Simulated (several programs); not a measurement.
## BO (GaSe-type monolayer) from semi-empirical methods to plane-wave DFT

A free-standing GaSe-type monolayer of BO, relaxed with r2SCAN in the unnamed code, was computed with several methods. The sheet's in-plane cell has a = 2.431 Å, b = 2.431 Å (γ = 120.0°), and its outermost atoms lie 2.90 Å apart along the normal. B is surrounded by 3 O at 1.51 Å and 1 B at 1.77 Å; O is surrounded by 3 B at 1.51 Å. The cell comes from a prototype generator: it can be a known phase or a hypothetical one. Spin polarisation is off.

```xyz
4
Lattice="2.4315 0.0000 0.0000 -1.2157 2.1057 0.0000 0.0000 0.0000 29.4683" Properties=species:S:1:pos:R:3 pbc="T T F"
B     0.0000    1.4038   11.8841
B     0.0000    1.4038   10.1159
O     1.2157    0.7019   12.4507
O     1.2157    0.7019    9.5493
```
Two periodic directions, a and b.

Gaps and times are for a single point on this cell. Times are rough, from shared hosts (AMD EPYC 7R13 Processor; Arm Neoverse V1; NVIDIA H100 80GB HBM3), and each method has its own mesh and cell size. PM6 (MOPAC), PM7 (MOPAC), GFN1-xTB (tblite), GFN2-xTB (tblite) treat a cluster of cells at its zone centre, which samples few k points: where these miss a band edge, the gap comes out too large for that reason alone. Gaps from k meshes are read at a limited set of points (mesh, symmetry points, PBE's band edges), so each method's own least gap may be somewhat smaller. xTB and the PM methods were fitted mostly to molecules, and can miss a solid's gap by electronvolts. Minimal bases can be far off for gaps. Times of the plane-wave ladder aren't listed, since it ran on unlike processors and cards. GLLB-SC's gap includes the derivative discontinuity. d marks a direct gap, i an indirect one (no mark: not told apart), a dash a value that wasn't computed or didn't pass its checks.

```
                              method              kind  gap (eV)  atoms computed  processor time
                   GFN1-xTB (tblite)     tight binding      8.34         cluster               –
                         PM7 (MOPAC)    semi-empirical      7.18         cluster               –
light PBE (260 eV and a coarse mesh)  light plane-wave    4.84 i               4           2.1 s
                   GFN2-xTB (tblite)     tight binding      7.64         cluster               –
              PBE/single zeta (GPAW)       small basis    5.11 i               4               –
                                 LDA         semilocal    4.76 i               4               –
                                 PBE         semilocal    4.83 i               4               –
                         PM6 (MOPAC)    semi-empirical      6.12         cluster               –
                              r2SCAN         semilocal    5.38 i               4               –
                             LC-ωPBE            hybrid   11.05 i               4               –
                      GLLB-SC (GPAW)   model potential      7.19               4               –
                             r2SCANh            hybrid    6.22 i               4               –
                                PBE0            hybrid    7.12 i               4               –
                               HSE06            hybrid    6.34 i               4               –
```

Against HSE06 (6.34 eV) and with closed or daggered gaps left aside, the nearest gap at the points sampled is that of r2SCANh (-0.12 eV) and the farthest that of LC-ωPBE (+4.71 eV). HSE06 is only a yardstick of convenience: for gaps this wide it usually falls short of measured ones, so a larger value can be the better one.
